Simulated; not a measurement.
GePd:

```
CELL_PARAMETERS angstrom
3.17167 0.00000 0.00000
0.00000 3.17167 0.00000
0.00000 0.00000 3.17167
ATOMIC_POSITIONS crystal
Ge 0.00000 0.00000 0.00000
Pd 0.50000 0.50000 0.50000
```

The cell was built by a generator and needn't be a form met in nature.

```yaml
Program: an electronic-structure code
Task: relaxation of cell and atoms
Functional: r2SCAN
Potentials_or_basis: built-in PAW
Cutoff: "500 eV (not typed: the program's choice for these potentials)"
k_mesh: 8 × 8 × 8
Occupations: fermi-dirac, width 0.05 eV
Spin: no spin polarisation
```

At the start: volume 15.95 Å³/atom.

**Question.** Where does the relaxation end?

**Answer.** It ends after 5 steps and the volume is 15.53 Å³/atom (-2.6 %); space group Pm-3m (No. 221, to 0.05 Å).

Step by step:
```csv
step,energy change (eV),largest force (eV/Å),volume (Å³)
1,0.0000,0.0000,31.91
2,-0.0064,0.0000,30.52
3,-0.0102,0.0000,31.10
4,-0.0102,0.0000,31.07
5,-0.0094,0.0000,31.07
```

Final structure:
```
Ge Pd
1.0
     3.14373    0.00000    0.00000
     0.00000    3.14373    0.00000
     0.00000    0.00000    3.14373
Ge Pd
1 1
Direct
  0.00000 0.00000 0.00000
  0.50000 0.50000 0.50000
```

Caveat: the plane-wave basis is chosen anew once the cell has moved, so the energies of steps on either side of that aren't comparable; the PAW data sets come from PBE, with cores solved anew for the run's functional, which leaves a small shift of forces and pressure.

Run time: the r2SCAN cell relaxation behind this (2 atoms in its input) took 8.5 s on 2 threads of Arm Neoverse V1, with a peak memory of 0.33 GiB. The command was `dft run input.yaml --threads 2 --pin off --max-ram 5632MiB --backend cpu --events-out ev --progress --plain --runs-dir out`. The host was shared with other jobs. The program was a development build.
